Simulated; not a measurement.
input.yaml

```yaml
crystal:
  lattice:
    - [-5.6892655566, 5.3180604488, 1.3046484831]
    - [5.3180604488, -5.6892655566, 1.3046484831]
    - [2.606867911, 2.606867911, -1.9845113178]
  atoms:
    - { symbol: P, position: [0.0774355718, 0.9225644282, 1.0] }
    - { symbol: P, position: [0.6725644282, 0.3274355718, 0.5] }
hamiltonian:
  xc: blyp
  pseudopotentials:
    kind: paw
    paw:
      P: "pseudopotentials/P.paw"
basis:
  ecutwfc: 420
  fft_grid_basis: typed
kpoints:
  mp_grid: { grid: [24, 24, 16], shift: [0, 0, 0] }
magnetization:
  spin_polarized: false
scf:
  occupations: { method: fermi_dirac, width: 0.1 }
output:
  stress: true
  write_density: true
  write_potential: true
  elf: true
  volumetric_format: npy
```

and its output:

```
Engine: dft, aarch64-unknown-linux-gnu
Pseudopotentials: kind: paw
Pseudopotential: P, paw, valence charge 5, recommended cutoff 420 eV (normal) 
Functional definition: BLYP
  parameter beta = 0.0042
  parameter a = 0.04918
  parameter b = 0.132
  parameter c = 0.2533
  parameter d = 0.349
  exchange = b88_x(beta = beta)
  correlation = lyp_c(a = a, b = b, c = c, d = d)
Crystal: 2 atoms, lattice volume = 66.764 Å³
Basis set: ecut = 420 eV, 1305 PW (Γ), exchange–correlation on 108×108×60 points (8 copies of the dense FFT grid, shifted against one another)
Bands: 9, of which v1, the nominal top of the filled ones, is band 5 counted from 1 (4 counted from 0)
Symmetry: 4 space group operations
Space group: C2/c (ITA 15), of the structure as read, at distance tolerance 4.1e-5 Å
k-points: 2414 of 9216
Non-local potential: P, projectors of the file, l = 0: 2, l = 1: 2, l = 2: 2
PAW form: soft (Blöchl's): semilocal exchange-correlation on the pseudo side does not see the compensation charge
PAW frozen core: P, regenerated for the run's functional, and the local potential with it (the file was generated under x = pbe(κ = 0.804, μ = 0.2195149727645171), c = pbe(β = 0.06672455060314922))
PAW one-centre angular grid: P, 110 points (default); XC on 64 Gauss nodes
Initial density: superposition of atomic densities (neutral atoms: chi_scale 0, normalization atom), corrected by the library's trained network
Initial wavefunctions: pseudopotential atomic-orbital guess
Functional: x = b88, c = lyp
SCF iter   1: F=—  HF=-1519.030737 eV  |F-HF|=—  |Δ(HF+E_count)|=         —  Δρ=6.22e-3  dr2=3.23e-2  ethr=1.77e-3  ⟨swp⟩=7.4  Hψ=208658  notcnv=0
SCF iter   2: F=—  HF=-1519.016327 eV  |F-HF|=—  |Δ(HF+E_count)|=   1.44e-2  Δρ=2.14e-3  dr2=5.92e-3  ethr=3.23e-4  ⟨swp⟩=2.7  Hψ=63801  notcnv=0
SCF iter   3: F=—  HF=-1519.014660 eV  |F-HF|=—  |Δ(HF+E_count)|=   1.67e-3  Δρ=6.24e-4  dr2=6.60e-4  ethr=5.92e-5  ⟨swp⟩=2.5  Hψ=43962  notcnv=0
SCF iter   4: F=—  HF=-1519.014466 eV  |F-HF|=—  |Δ(HF+E_count)|=   1.94e-4  Δρ=1.04e-4  dr2=8.78e-6  ethr=6.60e-6  ⟨swp⟩=2.2  Hψ=35450  notcnv=0
SCF iter   5: F=—  HF=-1519.014492 eV  |F-HF|=—  |Δ(HF+E_count)|=   2.53e-5  Δρ=1.56e-5  dr2=1.05e-7  ethr=8.78e-8  ⟨swp⟩=2.7  Hψ=42191  notcnv=0
SCF iter   6: F=-1519.014492 eV  HF=-1519.014492 eV  |F-HF|=1.52e-8  |Δ(HF+E_count)|=   4.72e-7  Δρ=1.93e-6  dr2=9.93e-10  ethr=1.00e-9  ⟨swp⟩=13.9  Hψ=198627  notcnv=0
SCF 1 converged in 6 iterations: F = -1519.014492 eV  dr2 = 9.93e-10
WARN: The input density's exchange-correlation potential varies sharply where the density is thin. Do not read a vacuum level from v_tot or v_xc, or from such a field of the output density. On a cell that repeats whose density bears no net charge and no dipole along the vacuum's axis use v_es (v_loc + v_h of the components); under efield.dipole_correction with no amplitude use v_es + v_field, which holds any external_charges[].barrier, or the levels of the report's work_function block, which leave it out; under a non-zero efield.amplitude the vacuum is tilted and has no level; on a cell that repeats and bears such a dipole with no correction it is tilted too, and efield.dipole_correction with no amplitude gives each side of its ramp a level where efield: is served; in a cell that repeats whose density bears a net charge (total_charge, or a fill off its count) it is curved and has none; of a slab under crystal.periodic whose density bears no net charge use v_es, which has a level on each side, short of where the two are joined; of another it falls or rises all the way out and has none; of a slab beside external_charges read slab_vacuum_level instead, which it has where they leave it neutral. The grid or the basis barely resolves most such structure, and the values can differ between equally converged runs; as a rule a tighter scf.convergence.dr2_threshold does not remove it. Where the density itself ripples (under the LDA too) a higher basis.ecutwfc lessens it. The files hold the spikes' plane waves up to the density's cutoff. Files: v_tot and the like, and their columns of v_z.tsv (output.write_potential); v_xc and the like, and their columns of v_comp_z.tsv (output.write_potential_components); where files of the output density stand in their place, no point of their own thin density is over the threshold below, and this is of outcome.potential() and, of a run that writes arrays (npy), the arrays of these names. Measured: with its Gaussian average of σ = 0.25 Å subtracted twice, the exchange-correlation potential is over 0.1 eV at 8696 of the grid points where the equally averaged density (valence and model cores) is under 1e-3 e/Å³, and 5.55 eV at the most among them, at an averaged density of 5.1e-4 e/Å³. See output.write_potential in the manual, Limitations
SCF converged after 6 iterations
Free energy (F): -1519.014492 eV
Harris-Foulkes:  -1519.014492 eV  (|F-HF|=1.52e-8)
Internal energy: -1518.995227 eV  (E = F + TS)
E sigma→0 (E₀):  -1519.004860 eV
Entropy (-TS):   -0.019265 eV (-9.632 meV/atom)
Fermi energy:    2.237998 eV
--- Per-component energies (eV) ---
  E_band       = -37.521377
  E_kinetic    = 140.506070
  E_local      = -565.668974  (includes V_loc(G=0)·N_el)
  E_nonlocal   = 70.545789
  E_hartree    = 224.939316
  E_xc         = -119.821091
  E_vxc        = -116.559550  (∫ρ·V_xc dr)
  E_paw        = -1149.616640  (= ΣΔE_a)
  E_vpaw       = -16.223546  (= ΣTr[D̂ρ^β])
  E_aug_tail   = 0.000007  (compensation charges beyond the density's cutoff)
  E_ewald      = -119.912525
  E_core_change = 0.032821  (= ΣΔE_core)
  E_smearing   = -0.019265  (= −TS)
  E_closure    = -0.000000  (closes the sum)
  Σ components = -1519.014492   (vs F -1519.014492, Δ=0.00e0)
--- Stress (GPa, compression-positive) ---
        3.832825       0.764439       0.251544
        0.764439       3.832825       0.251544
        0.251544       0.251544       2.995211
  P = ⅓ Tr σ = 3.5536 GPa (35.536 kbar)
--- Band table (eV; the first three rows and the last of 2414) ---
  k-point 0: bands = ["-12.7611", "-6.4145", "-0.8713", "-0.4829", "3.1709", "5.1751", "6.0880", "6.8261", "7.6141"]
  k-point 1: bands = ["-12.7108", "-6.4118", "-1.2745", "-0.4696", "3.6689", "5.2154", "5.6613", "7.0912", "7.6792"]
  k-point 2: bands = ["-12.5602", "-6.4248", "-2.0999", "-0.4415", "4.7692", "4.9208", "5.3363", "7.4618", "7.8899"]
  k-point 2413: bands = ["-9.6627", "-9.6627", "-2.3805", "-2.3805", "4.4432", "4.4432", "7.5034", "7.5034", "9.0625"]
```

The BLYP equation of state behind this (2 atoms in its input) needed 73 s of wall time on 2 threads (processor not recorded). The program was a development build.
